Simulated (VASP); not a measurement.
## InP (strained zincblende), PBE single-point calculation: the unnamed code's output and VASP's

```
In P
1.0
     0.00561    2.95379    2.95379
     2.95379    0.00561    2.95379
     2.95940    2.95940    0.00000
In P
1 1
Cartesian
  0.0000 0.0000 0.0020
  1.4797 1.4797 1.4749
```

The unnamed code printed

```
SCF 1 converged in 6 iterations: F = -6353.999595 eV  dr2 = 3.57e-8
  greatest PAW one-centre occupation: 0.981 electrons in one spin orbital (limit 2), on the In atom at site 0 (counted from 0), in its partial waves of l = 2
NSCF: frozen V_eff on 6 k-points
SCF converged after 6 iterations
Free energy (F): -6353.999595 eV
Harris-Foulkes:  -6353.999595 eV  (|F-HF|=1.81e-8)
Internal energy: -6353.999595 eV  (E = F + TS)
E sigma→0 (E₀):  -6353.999595 eV
Fermi energy:    7.003643 eV
--- Per-component energies (eV) ---
  E_band       = -56.449008
  E_kinetic    = 313.019117
  E_local      = -1412.555595  (includes V_loc(G=0)·N_el)
  E_nonlocal   = 401.392606
  E_hartree    = 556.776081
  E_xc         = -276.362887
  E_vxc        = -159.551678  (∫ρ·V_xc dr)
  E_paw        = -4725.182589  (= ΣΔE_a)
  E_vpaw       = -312.311137  (= ΣTr[D̂ρ^β])
  E_aug_tail   = 0.000029  (compensation charges beyond the density's cutoff)
  E_ewald      = -1211.086358
  E_smearing   = -0.000000  (= −TS)
  E_closure    = -0.000000  (closes the sum)
  Σ components = -6353.999595   (vs F -6353.999595, Δ=0.00e0)
--- Forces (eV/Å), atoms counted from 1 ---
  atom   1  In     0.00000000     0.00000000    -0.00152183
  atom   2  P     -0.00000000    -0.00000000     0.00152239
  max |Σ_I F_I| component: 5.52e-7 eV/Å
--- Stress (GPa, compression-positive) ---
        1.651570      -0.155753      -0.000000
       -0.155753       1.651570      -0.000000
       -0.000000      -0.000000       1.651111
  P = ⅓ Tr σ = 1.6514 GPa (16.514 kbar)
--- Band table (eV; the first three rows and the last of 95) ---
  k-point 0: bands = ["-7.4426", "-7.4425", "-7.4424", "-7.3019", "-7.3019", "-4.6581", "6.6863", "6.6986", "6.7112", "7.2841", "10.7684", "10.7882", "10.8075"]
  k-point 1: bands = ["-7.4594", "-7.4357", "-7.4357", "-7.3018", "-7.3017", "-4.4869", "5.1475", "6.5171", "6.5332", "8.2662", "10.9119", "11.0508", "11.0738"]
  k-point 2: bands = ["-7.4984", "-7.4212", "-7.4211", "-7.2996", "-7.2993", "-4.0095", "3.2956", "6.1612", "6.1762", "8.4404", "11.4704", "11.4848", "11.9455"]
  k-point 94: bands = ["-7.6134", "-7.3483", "-7.3467", "-7.3456", "-7.2696", "-2.3842", "1.0521", "4.4386", "4.4775", "8.5023", "8.9708", "15.7613", "16.1238"]
```

Datasets and cutoffs are each program's own. VASP's cell holds 18 valence electrons and the unnamed code's 18. The unnamed code's stress includes a Pulay correction; VASP's doesn't.

Problem. What does VASP give for the same cell and level of theory?

Solution. gap between bands v and c 0.57 eV; least direct gap 0.57 eV; pressure 1.6 GPa.

From OUTCAR

```
k-points           NKPTS =     95   k-points in BZ     NKDIM =     95   number of bands    NBANDS=     16

   NELECT =      18.0000    total number of electrons

   dimension x,y,z NGX =    32 NGY =   32 NGZ =   32
   dimension x,y,z NGXF=    64 NGYF=   64 NGZF=   64

  energy-cutoff  :      520.00
  volume of cell :       51.54
      direct lattice vectors                 reciprocal lattice vectors
     0.005612197  2.953787637  2.953787637    -0.169596420  0.169596420  0.169274187
     2.953787637  0.005612197  2.953787637     0.169596420 -0.169596420  0.169274187
     2.959399834  2.959399834  0.000000000     0.168953176  0.168953176 -0.169274187

 k-points in reciprocal lattice and weights: KPOINTS created by Atomic Simulation Env
   0.00000000  0.00000000  0.00000000       0.002
   0.12500000  0.00000000 -0.00000000       0.008
   0.25000000  0.00000000 -0.00000000       0.008
   0.37500000  0.00000000 -0.00000000       0.008
   0.50000000  0.00000000 -0.00000000       0.004
   0.12500000  0.12500000 -0.00000000       0.004
   0.25000000  0.12500000 -0.00000000       0.008
   0.37500000  0.12500000  0.00000000       0.008
   ...

 E-fermi :   5.2363

 k-point     1 :       0.0000    0.0000    0.0000
  band No.  band energies     occupation
      1      -9.2082      2.00000
      2      -9.2081      2.00000
      3      -9.2080      2.00000
      4      -9.0676      2.00000
      5      -9.0676      2.00000
      6      -6.4242      2.00000
      7       4.9206      2.00000
      8       4.9329      2.00000
      9       4.9455      2.00000
     10       5.5151      0.00000
     11       9.0052      0.00000
     12       9.0249      0.00000
     13       9.0443      0.00000
     14      13.4047      0.00000
     15      14.3440      0.00000
     16      14.3443      0.00000

 k-point     2 :       0.1250    0.0000   -0.0000
  band No.  band energies     occupation
      1      -9.2253      2.00000
      2      -9.2012      2.00000
      3      -9.2011      2.00000
      4      -9.0676      2.00000
      5      -9.0675      2.00000
      6      -6.2520      2.00000
      7       3.3997      2.00000
      8       4.7416      2.00000
      9       4.7577      2.00000
     10       6.4876      0.00000
     11       9.1675      0.00000
     12       9.2764      0.00000
     13       9.3000      0.00000
     14      13.7118      0.00000
     15      13.7221      0.00000
     16      14.1818      0.00000

 k-point     3 :       0.2500    0.0000   -0.0000
  band No.  band energies     occupation
      1      -9.2649      2.00000
      2      -9.1864      2.00000
      3      -9.1864      2.00000
      4      -9.0652      2.00000
      5      -9.0650      2.00000
      6      -5.7712      2.00000
      7       1.5479      2.00000
      8       4.3833      2.00000
      9       4.3981      2.00000
     10       6.6480      0.00000
     11       9.6972      0.00000
     12       9.7109      0.00000
     13      10.1949      0.00000
     14      13.4821      0.00000
     15      13.5087      0.00000
     16      14.0159      0.00000

 k-point     4 :       0.3750    0.0000   -0.0000
  band No.  band energies     occupation
      1      -9.3023      2.00000
      2      -9.1754      2.00000
      3      -9.1753      2.00000
      4      -9.0591      2.00000
      5      -9.0586      2.00000
      6      -5.1316      2.00000
      7       0.0062      2.00000
      8       4.0905      2.00000
      9       4.1041      2.00000
     10       6.4497      0.00000
     11       9.7728      0.00000
     12       9.7790      0.00000
     13      11.5256      0.00000
     14      13.8016      0.00000
     15      14.3872      0.00000
     16      14.4276      0.00000

 k-point     5 :       0.5000    0.0000   -0.0000
  band No.  band energies     occupation
      1      -9.3172      2.00000
      2      -9.1720      2.00000
      3      -9.1719      2.00000
      4      -9.0552      2.00000
      5      -9.0547      2.00000
      6      -4.7710      2.00000
      7      -0.6666      2.00000
      8       3.9823      2.00000
      9       3.9954      2.00000
     10       6.3594      0.00000
     11       9.7294      0.00000
     12       9.7340      0.00000
     13      11.9843      0.00000
     14      14.3082      0.00000
     15      15.4994      0.00000
     16      15.5450      0.00000

 k-point     6 :       0.1250    0.1250   -0.0000
  band No.  band energies     occupation
      1      -9.2379      2.00000
      2      -9.1947      2.00000
      3      -9.1944      2.00000
      4      -9.0731      2.00000
      5      -9.0629      2.00000
      6      -6.1958      2.00000
      7       3.3700      2.00000
      8       4.4235      2.00000
      9       4.4533      2.00000
     10       7.0135      0.00000
     11       8.3969      0.00000
     12       9.7180      0.00000
     13       9.7486      0.00000
     14      12.7353      0.00000
     15      14.4867      0.00000
     16      14.5789      0.00000

 ...

  Total        0.5157420      0.5157420      0.5156491     -0.0503635     -0.0000000     -0.0000000
  in kB       16.0315986     16.0315986     16.0287101     -1.5655263     -0.0000000     -0.0000000
  external PRESSURE =      16.0306357 kB  Pullay stress =       0.0000000 kB

 POSITION                                       TOTAL-FORCE (eV/Angst)
 -----------------------------------------------------------------------------------
      2.95940      2.95940      0.00201         0.000000      0.000000     -0.001684
      1.47970      1.47970      1.47488        -0.000000     -0.000000      0.001684
 -----------------------------------------------------------------------------------
    total drift:                               -0.000000     -0.000000     -0.000076

  FREE ENERGIE OF THE ION-ELECTRON SYSTEM (eV)
  ---------------------------------------------------
  free  energy   TOTEN  =        -8.3992971352 eV

  energy  without entropy=       -8.3992971331  energy(sigma->0) =       -8.39929713
```

Cost: the PBE single point behind this (2 atoms in its input) took 26 s on one MPI rank of Intel Xeon 6975P-C. The command was `mpirun -np 1 vasp_std`. The host was shared, so the time is rough.
